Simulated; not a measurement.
**Structure search for Si₂Ge₃**

Computed with an electronic-structure code, DFT PBE, scalar-relativistic, plane waves, PAW. Settings: cutoff 420 eV, Γ-centred meshes spaced at most about 0.3 Å⁻¹, and about 0.25 Å⁻¹ or finer for metals (2π included), Gaussian smearing. No spin polarisation.

The zero of energy is the elements' standard structures at the same level; no fitted shifts are applied.

All energies are static (0 K, no zero-point motion). The comparison covers the computed candidates alone. No dispersion correction is applied, so the spacing and binding between layers, chains or molecules are poorly described (Pmmm, P-3m1 at 17.6 Å³/atom, P-6m2 at 17.6 Å³/atom), and this can change margins and order among such cells. Kohn–Sham gaps at this level usually fall short of measured ones.

Invented guesses were relaxed alike, and ends that match in structure were merged. ΔE counts from the first row. Coordination counts Ge atoms around Si (those within 1.25 times the shortest such distance or 1.15 times the sum of covalent radii, 1.27 where that leaves under three; a plus sign parts nearer from farther groups; the shortest distance is added where it exceeds 1.18 times the sum of covalent radii; a slash parts the counts of unlike sites). The ends were matched against large subsets of the Crystallography Open Database and the Materials Project, so a missing match doesn't prove that a structure is unreported.

| # | reached from | type and space group | atoms | Å³/atom | coordination | ΔE (meV/atom) | gap on mesh (eV) | in databases |
| --- | --- | --- | --- | --- | --- | --- | --- | --- |
| 1 | a cell proposed by chemical analogy | Imma (No. 74) | 10 | 22.4 | Si 2/4+4 from 3.9 Å | 0 | 0.29 | no match |
| 2 | a cell proposed by chemical analogy | R-3m (No. 166) | 10 | 22.4 | Si 1/3+3 from 3.9 Å | 3 | 0.32 | no match |
| 3 | a cell proposed by chemical analogy | R-3m (No. 166) | 10 | 22.4 | Si 1 | 5 | 0.27 | no match |
| 4 | a cell proposed by chemical analogy | I-4 (No. 82) | 10 | 22.3 | Si 4 | 6 | 0.61 | no match |
| 5 | Si/Ge ordered on a cell of Si | P6/mmm (No. 191) | 5 | 17.7 | Si 1 | 296 | 0.00 | no match |
| 6 | Si2Rh3 type (P-3m1) | P-3m1 (No. 164) | 5 | 19.0 | Si 6 | 331 | 0.00 | no match |
| 7 | Si and Ge ordered on hcp sites | P3m1 (No. 156) | 10 | 19.4 | Si 3+1/4 from 2.8 Å/6/6+1 | 343 | 0.00 | no match |
| 8 | Si/Ge ordered on a cell of Bi | P6_3/mmc (No. 194) | 10 | 19.3 | Si 6 | 367 | 0.00 | no match |
| 9 | random cell | Pmmm (No. 47) | 5 | 19.8 | Si 2 | 379 | 0.00 | no match |
| 10 | random cell | P4/mmm (No. 123) | 5 | 19.0 | Si 4+1 | 403 | 0.00 | no match |
| 11 | Si and Ge ordered on fcc sites | I4/mmm (No. 139) | 5 | 17.7 | Si 5 from 2.9 Å | 407 | 0.00 | no match |
| 12 | Si and Ge ordered on hcp sites | P-6m2 (No. 187) | 10 | 17.6 | Si 3 from 2.9 Å | 423 | 0.00 | no match |
| 13 | Si and Ge ordered on hcp sites | P-6m2 (No. 187) | 10 | 17.6 | Si 3 from 2.8 Å/6 from 2.8 Å/2+12 from 4.2 Å | 426 | 0.00 | no match |
| 14 | Si and Ge ordered on hcp sites | P-3m1 (No. 164) | 10 | 17.6 | Si 3 from 2.9 Å/6 from 2.8 Å | 432 | 0.00 | no match |
| 15 | Si and Ge ordered on fcc sites | R-3m (No. 166) | 5 | 17.7 | Si 3 from 2.9 Å | 432 | 0.00 | no match |
| 16 | Si and Ge ordered on hcp sites | P-6m2 (No. 187) | 10 | 17.6 | Si 6 from 2.8 Å/6 from 2.9 Å | 447 | 0.00 | no match |
| 17 | Cu3Te2 type (P4mm) | P4mm (No. 99) | 5 | 21.8 | Si 5/4+4 | 495 | 0.00 | no match |
| 18 | random cell | P4_2/mnm (No. 136) | 10 | 24.9 | Si 3 | 780 | 0.00 | no match |
| 19 | random cell | P6/mmm (No. 191) | 5 | 24.4 | Si 6 from 2.7 Å/12 from 3.6 Å | 792 | 0.00 | no match |
| 20 | random cell | P4/mmm (No. 123) | 5 | 25.8 | Si 2/4 | 861 | 0.00 | no match |
| 21 | random cell | Fd-3m (No. 227) | 10 | 28.1 | Si 6+6 from 3.7 Å | 1513 | 0.00 | no match |

The lowest: Space group Imma (No. 74), orthorhombic, a = 3.981 Å, b = 3.984 Å, c = 28.201 Å. Si on its first site is surrounded by 2 Si at 2.40 Å and 2 Ge at 2.43 Å; around Si on its second site lie 4 Si at 2.40 Å; Ge on its first site has 4 Ge at 2.47 Å; Ge on its second site has 4 Ge at 2.47 Å; around Ge on its third site lie 2 Si at 2.43 Å and 2 Ge at 2.47 Å. Its energy over the elements is +0.013 eV/atom. The formation energy is too near zero to say whether this cell lies below the elements. An observed structure of this formula, if there is one, may be missing.

```xyz
10
Lattice="-1.9904 1.9919 14.1005 1.9904 -1.9919 14.1005 1.9904 1.9919 -14.1005" Properties=species:S:1:pos:R:3 pbc="T T T"
Si    1.9904    0.9959   -2.0029
Si    0.0000    2.9878    0.6697
Si    0.0000    0.9959   16.1034
Si    1.9904   -0.9959   13.4309
Ge    1.9904    0.9959    9.2393
Ge    1.9904   -0.9959    7.7808
Ge    0.0000    0.9959   10.7037
Ge    1.9904    0.9959    3.3969
Ge    0.0000    0.9959    4.8612
Ge    0.0000    2.9878    6.3197
```

The second: Space group R-3m (No. 166), trigonal, a = 3.984 Å, c = 48.833 Å. Around Si on its first site lie 4 Si at 2.38–2.42 Å; Si on its second site has 3 Si at 2.42 Å and 1 Ge at 2.43 Å; Ge on its first site is surrounded by 4 Ge at 2.46–2.48 Å; Ge on its second site has 1 Si at 2.43 Å and 3 Ge at 2.46 Å; 1 more site not described. Counting Ge atoms around Si, the first has Si 2/4+4 from 3.9 Å and the second has Si 1/3+3 from 3.9 Å. Cells relaxed within their symmetry can be saddle points.

```cif
data_structure
_symmetry_space_group_name_H-M 'R-3m:H'
_symmetry_Int_Tables_number 166
_cell_length_a 3.9840
_cell_length_b 3.9840
_cell_length_c 48.8330
_cell_angle_alpha 90.000
_cell_angle_beta 90.000
_cell_angle_gamma 120.000
_cell_volume 671.25
loop_
_atom_site_label
_atom_site_type_symbol
_atom_site_symmetry_multiplicity
_atom_site_Wyckoff_symbol
_atom_site_fract_x
_atom_site_fract_y
_atom_site_fract_z
_atom_site_occupancy
Si1 Si 6 c 0.00000 0.00000 0.97567 1
Si2 Si 6 c 0.66667 0.33333 0.96041 1
Ge1 Ge 6 c 0.33333 0.66667 0.89300 1
Ge2 Ge 6 c 0.66667 0.33333 0.91070 1
Ge3 Ge 6 c 0.33333 0.66667 0.84215 1
```

Some structure types and database cells were kept out of the candidates from the start, so a known form may be missing.
